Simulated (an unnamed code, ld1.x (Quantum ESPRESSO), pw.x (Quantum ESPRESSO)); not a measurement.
## pw.x on fcc Ru: one setting changed

Potential: PAW, ld1.x (Quantum ESPRESSO) 7.5, PBE; core [Kr], reference 4d7 5s0.5 5p0; waves: 5s (bound): rcut 2.20, rcutus 2.68 bohr; 5s channel at -0.05 Ry: rcut 2.20, rcutus 2.68 bohr; 5p (bound, empty): rcut 2.75, rcutus 3.30 bohr; 5p channel at 0.8 Ry: rcut 2.75, rcutus 3.30 bohr; 4d (bound): rcut 1.40, rcutus 1.75 bohr; 4d channel at 2.35 Ry: rcut 1.40, rcutus 1.75 bohr; local part: all-electron potential smoothed inside 2.55 bohr (lloc = -1); core correction: none; augmentation: PSQ, radius 1.55 bohr.

The reference run (k-mesh 15³, cutoffs 70/560 Ry, Fermi–Dirac 0.01 Ry, mixing_beta 0.4, conv_thr 1e-9, no spin) gives 4.49 GPa at 13.814 Å³/atom, where all-electron LAPW gives 0.83 GPa. This run, with its own iteration cap, changes smearing to box, a wrong or extreme entry chosen on purpose.

```
&control
  calculation='scf', prefix='x', pseudo_dir='./', outdir='./tmp', tstress=.true., disk_io='none'
/
&system
  ibrav=0, nat=1, ntyp=1, ecutwfc=70, ecutrho=560, nbnd=11,
  occupations='smearing', smearing='box', degauss=0.01
/
&electrons
  conv_thr=1e-09, mixing_beta=0.4, electron_maxstep=70
/
ATOMIC_SPECIES
Ru 1.0 Ru.UPF
CELL_PARAMETERS angstrom
  0.00000000 1.90442183 1.90442183
  1.90442183 0.00000000 1.90442183
  1.90442183 1.90442183 0.00000000
ATOMIC_POSITIONS crystal
Ru 0.0000 0.0000 0.0000
K_POINTS automatic
15 15 15 0 0 0
```

```bash
pw.x < Ru.scf.in > Ru.scf.out
```

Q: How does the run end?

A: It stops with "set_occupations: smearing box unknown".

```
Error in routine  set_occupations (1):
      smearing box unknown
```

One of the runs behind this needed 2.1 s of wall time on one thread of Arm Neoverse V1. The host was shared, so the time is rough.
